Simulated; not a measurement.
Level of theory: DFT PBE, scalar-relativistic, plane waves, PAW. Settings: cutoff 420 eV, Γ-centred meshes spaced at most about 0.3 Å⁻¹ (2π included), Gaussian smearing. No spin polarisation.

Temperature and zero-point effects are left out.

Compare these two cells of Te₂Pb₃Se, each relaxed at this level.

A.

```
Te Pb Se
1.0
     4.56026    0.00000    0.00000
    -2.28013    3.94930    0.00000
     0.00000    0.00000   11.17207
Te Pb Se
2 3 1
Cartesian
  0.0000 2.6329 7.5231
  2.2801 1.3164 3.6490
  2.2801 1.3164 9.4664
  0.0000 0.0000 5.5860
  0.0000 2.6329 1.7057
  0.0000 0.0000 0.0000
```

B.

```
Te Pb Se
1.0
    -2.28673    2.28673    9.67105
     2.28673   -2.28673    9.67105
     2.28673    2.28673   -9.67105
Te Pb Se
2 3 1
Cartesian
  0.0000 0.0000 16.0882
  0.0000 0.0000 3.2539
  0.0000 0.0000 12.7710
  0.0000 0.0000 6.5711
  0.0000 0.0000 0.0000
  0.0000 0.0000 9.6710
```

Task: Which placement of the atoms is lower in energy, and by how much?

Result: A is lower, by 13 meV/atom. The two share one framework of sites and differ in which element sits where. A has Te and Se ordered on rock salt sites, space group P-3m1 (No. 164), 33.5 Å³/atom and a gap of 0.69 eV on its mesh; B has Te and Se ordered on rock salt sites, space group I4/mmm (No. 139), 33.7 Å³/atom and a gap of 0.52 eV. Counting Se or Te atoms around Pb (for each partner element, those within 1.25 times its shortest distance or 1.15 times the sum of covalent radii, where it is the nearest in units of that sum or under 1.3), A and B both have Pb 6. Both come from invented guesses. Shaken at random and relaxed again, A came back. Checks on A: no imaginary mode on a 2×2×1 q mesh.

Spin–orbit coupling, which can matter for Pb and Te, is left out. Kohn–Sham gaps at this level usually fall short of measured ones. The missing spin–orbit coupling can work the other way here. Cells without such a test can be saddle points.
